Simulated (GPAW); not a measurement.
GePd:

```
Ge Pd
1.0
     3.17167    0.00000    0.00000
     0.00000    3.17167    0.00000
     0.00000    0.00000    3.17167
Ge Pd
1 1
Direct
  0.00000 0.00000 0.00000
  0.50000 0.50000 0.50000
```

The cell was built by a generator and needn't be a form met in nature.

Base run:

| Item | Value |
| --- | --- |
| Program | GPAW 26.7.0 |
| Functional | PBE |
| Potentials or basis | GPAW PAW data sets (gpaw-data 1.2.1) |
| Cutoff | 600 eV |
| Basis | pw |
| k mesh | 8 × 8 × 8 |
| Occupations | fermi-dirac, width 0.05 eV |
| Spin | no spin polarisation |
| Hubbard terms | Pd d U = 3 eV |

Its results: band gap on the k mesh none (metal or under the smearing width); pressure -0.3 GPa.

Task: The run is repeated on the same cell with these changes: hubbard terms from Pd d U = 3 eV to Pd d U = 8 eV. What comes out?

Result: Band gap on the k mesh none (metal or under the smearing width); pressure 0.3 GPa.

Caveats: U without spin polarisation on a metal has little footing; the U is typed as a test and isn't derived for this compound.

Not every run made on this cell is shown here.

Time and hardware: of two timed runs behind this (PBE+U single point; inputs of 2 atoms), the shorter took 11 s of wall time and the longer 12 s, on one thread of Arm Neoverse V2. The hosts were shared, so the times are rough.
